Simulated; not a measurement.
**Cd4Te3Se (P-43m)**

All numbers below come from DFT PBE, scalar-relativistic, plane waves, PAW.

Plane waves to 420 eV, a k mesh through Γ of 6×6×6 on the computed 8-atom cell and Gaussian smearing (0.02 eV); no spin polarisation.

The structure is relaxed at this level of theory with its symmetry kept, and needn't be the ground state of this composition.

```yaml
crystal:
  lattice:
    - [6.51514, 0.00000, 0.00000]
    - [0.00000, 6.51514, 0.00000]
    - [0.00000, 0.00000, 6.51514]
  atoms:
    - { symbol: Cd, position: [0.25871, 0.74129, 0.25871] }
    - { symbol: Cd, position: [0.25871, 0.25871, 0.74129] }
    - { symbol: Cd, position: [0.74129, 0.74129, 0.74129] }
    - { symbol: Cd, position: [0.74129, 0.25871, 0.25871] }
    - { symbol: Te, position: [0.50000, 0.00000, 0.00000] }
    - { symbol: Te, position: [0.00000, 0.00000, 0.50000] }
    - { symbol: Te, position: [0.00000, 0.50000, 0.00000] }
    - { symbol: Se, position: [0.50000, 0.50000, 0.50000] }
```

Formation energy from the elements' standard states (uncorrected)?

-0.497 eV/atom.

Kohn–Sham band gap?

0.48 eV, direct at Γ.

Orbital (Löwdin) character of the top 1 eV of the valence band?

Te 5p 82 %, Se 4p 9 %.

Orbital (Löwdin) character of the lowest 1 eV of the conduction band?

Cd 5s 51 %, Te 5p 22 %, Te 5s 11 %, unprojected 5 %.

Electron masses at the edge by direction of the standard setting (m_e; one valley, along these axes only; no spin-orbit coupling)?

x: 0.050; y: 0.050; z: 0.050.

Hole masses at the edge by direction of the standard setting (m_e; one valley, along these axes only; no spin-orbit coupling)?

x: 0.62, 0.62, 0.051; y: 0.62, 0.62, 0.051; z: 0.62, 0.62, 0.051.

Bader charge by site (e)?

Cd (4 in the cell) 0.58, Te (3 in the cell) -0.53, Se (1 in the cell) -0.72.

Spin-orbit coupling is left out, which matters for the bands of heavy elements.

The cell was found from a structure generator's guess, not taken from experiment. Kohn–Sham gaps at this level usually fall short of measured ones. Löwdin shares on free-atom orbitals overweight diffuse shells in the empty bands.

Wall time of the runs with 8 atoms in the input, where recorded: PBE cell relaxation, 11 s; PBE single point, 38 s. They ran on 4 threads of Intel Xeon 6975P-C (Granite Rapids). Launch command: `dft run input.yaml --threads 4 --pin off --max-ram 8192MiB --backend cpu --events-out ev --progress --plain --runs-dir out`. Each time covers all that its run computed. The hosts were shared with other jobs. The program was a development build.
